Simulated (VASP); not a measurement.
**Sc (an interface model): single point with PBE+D3(BJ)**

The system is Sc (an interface model).

```xyz
8
Lattice="3.3185 0.0000 0.0000 -1.6593 2.8739 0.0000 0.0000 0.0000 20.7458" Properties=species:S:1:pos:R:3 pbc="T T T"
Sc    0.0000    0.0000    0.0203
Sc    0.0000    1.9159    2.5932
Sc    0.0000    0.0000    5.1661
Sc    0.0000    1.9159    7.7797
Sc    1.6593    0.9580   10.3932
Sc    0.0000    1.9159   12.9661
Sc    1.6593    0.9580   15.5390
Sc    0.0000    1.9159   18.1526
```

The cell was built by a generator and needn't be a form met in nature.

```
Program                : VASP 6.6.1
Task                   : single point
Functional             : PBE
Dispersion             : D3(BJ)
Potentials or basis    : VASP PAW PBE potentials, release 64 (Sc_sv)
Cutoff                 : 520 eV
k mesh                 : 16 × 16 × 4
Occupations            : methfessel-paxton, width 0.1 eV
Spin                   : no spin polarisation
Dipole correction      : no
Further INCAR settings : ALGO = Normal; EDIFF = 1e-07; NBANDS = 54
```

```yaml
Pressure: -2.8 GPa
Largest_force: 0.003 eV/Å
Band_gap_on_the_k_mesh: none (metal or under the smearing width)
Dispersion_energy_per_atom: -0.387 eV
```

Forces in eV/Å, atoms in the order of the input:
```
Sc   0.000  0.000  0.003
Sc   0.000  0.000  0.000
Sc   0.000  0.000 -0.003
Sc   0.000  0.000  0.000
Sc   0.000  0.000  0.003
Sc   0.000  0.000  0.000
Sc   0.000  0.000 -0.003
Sc   0.000  0.000  0.000
```

Stress tensor (GPa, compression positive):
```
-2.90  0.00  0.00
 0.00 -2.90  0.00
 0.00  0.00 -2.54
```

Levels at points of the mesh, in eV from the Fermi level:
```
           k point  band 40  band 41  band 42  band 43  band 44  band 45  band 46  band 47  band 48  band 49
(0.00, 0.00, 0.00)    -1.64     0.48     0.56     0.58     0.94     0.95     1.42     1.42     1.45     1.45
(0.50, 0.00, 0.00)    -1.11    -0.50    -0.48    -0.48    -0.26    -0.25    -0.05    -0.04     0.12     1.05
(0.00, 0.00, 0.50)    -1.80     0.51     0.51     0.69     0.69     1.25     1.25     1.45     1.45     1.45
(0.50, 0.00, 0.50)    -1.14    -0.53    -0.53    -0.35    -0.35    -0.14    -0.14     0.04     0.04     1.11
```

Run time: 12 min on 2 MPI ranks on Intel(R) Xeon(R) Platinum 8259CL CPU @ 2.50GHz (Skylake/Cascade Lake), on a shared host, peak memory 0.78 GiB a rank.
